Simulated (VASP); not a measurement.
Set up this calculation in VASP 6.6.1, as the native input.

```
Task                   : single point
Functional             : LDA
Potentials or basis    : VASP PAW LDA potentials, release 64 (Al, P)
Cutoff                 : 520 eV
k mesh                 : 6 × 4 × 6
Occupations            : gaussian, width 0.1 eV
Spin                   : no spin polarisation
Dipole correction      : no
Further INCAR settings : ALGO = Normal; EDIFF = 1e-06; NBANDS = 16
```

The structure of AlP lies in POSCAR:

```
AlP
1.0
    3.8310063354      0.0000000000      0.0000000000
    0.0000000000      5.4178611170      0.0000000000
    0.0000000000      0.0000000000      3.8558132468
Al P
2 2
Direct
    0.0000000000      0.0000000000      0.0000000000
    0.5000000000      0.5000000000      0.5000000000
    0.0000000000      0.2500000000      0.5000000000
    0.5000000000      0.7500000000      0.0000000000
```

The cell was built by a generator and isn't the measured one.

These files were run (other wordings do the same):

INCAR

```
SYSTEM = AlP
  PREC = Accurate
  ENCUT = 520
  EDIFF = 1E-6
  ISMEAR = 0
  SIGMA = 0.1
  LREAL = .FALSE.
  LASPH = .TRUE.
  NELM = 100
  ALGO = Normal
  ISIF = 2
  LWAVE = .FALSE.
  LCHARG = .FALSE.
  GGA = CA
  NBANDS = 16
```

KPOINTS

```
Automatic mesh
0
G
  6 4 6
  0 0 0
```

Potentials or basis: VASP PAW LDA potentials, release 64 (Al, P).

Command:

```bash
$ cat potpaw_LDA.64/Al/POTCAR potpaw_LDA.64/P/POTCAR > POTCAR
$ mpirun -np 1 vasp_std > vasp.out
```

Results of the run:

```json
{
 "Pressure": "0.3 GPa",
 "Largest force": "0.057 eV/Å",
 "Band gap on the k mesh": "1.39 eV"
}
```

Run time: 17 s on 1 thread of Intel(R) Xeon(R) 6975P-C (Granite Rapids), with other jobs on the host, peak memory 0.18 GiB.
